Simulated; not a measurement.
**Ni, simple cubic: geometry optimisation**

All numbers below come from DFT, RPBE, plane waves (420 eV) with PAW, scalar-relativistic. The PAW files were generated under PBE, with cores re-solved for the functional.

k-point mesh 14×14×14, Fermi-Dirac smearing 0.1 eV, no spin polarisation. Cell and atoms relax.

Starting structure:

```cif
data_structure
_symmetry_space_group_name_H-M 'P 1'
_symmetry_Int_Tables_number 1
_cell_length_a 2.2776
_cell_length_b 2.2776
_cell_length_c 2.2776
_cell_angle_alpha 90.000
_cell_angle_beta 90.000
_cell_angle_gamma 90.000
_cell_volume 11.81
loop_
_atom_site_label
_atom_site_type_symbol
_atom_site_fract_x
_atom_site_fract_y
_atom_site_fract_z
_atom_site_occupancy
Ni1 Ni 0.00000 0.00000 0.00000 1
```

Question: What cell does the relaxation end in?

Answer: Pm-3m with a = 2.352 Å; 13.01 Å³ per atom against 11.81 at the start (10.1 %).

Question: How much energy does the relaxation gain?

Answer: 53.4 meV per atom.

Spin polarisation is off here; a magnetic state may lie lower.

The RPBE relaxation behind this took 4.6 s of wall time on 2 threads (processor not recorded). The program was a development build.
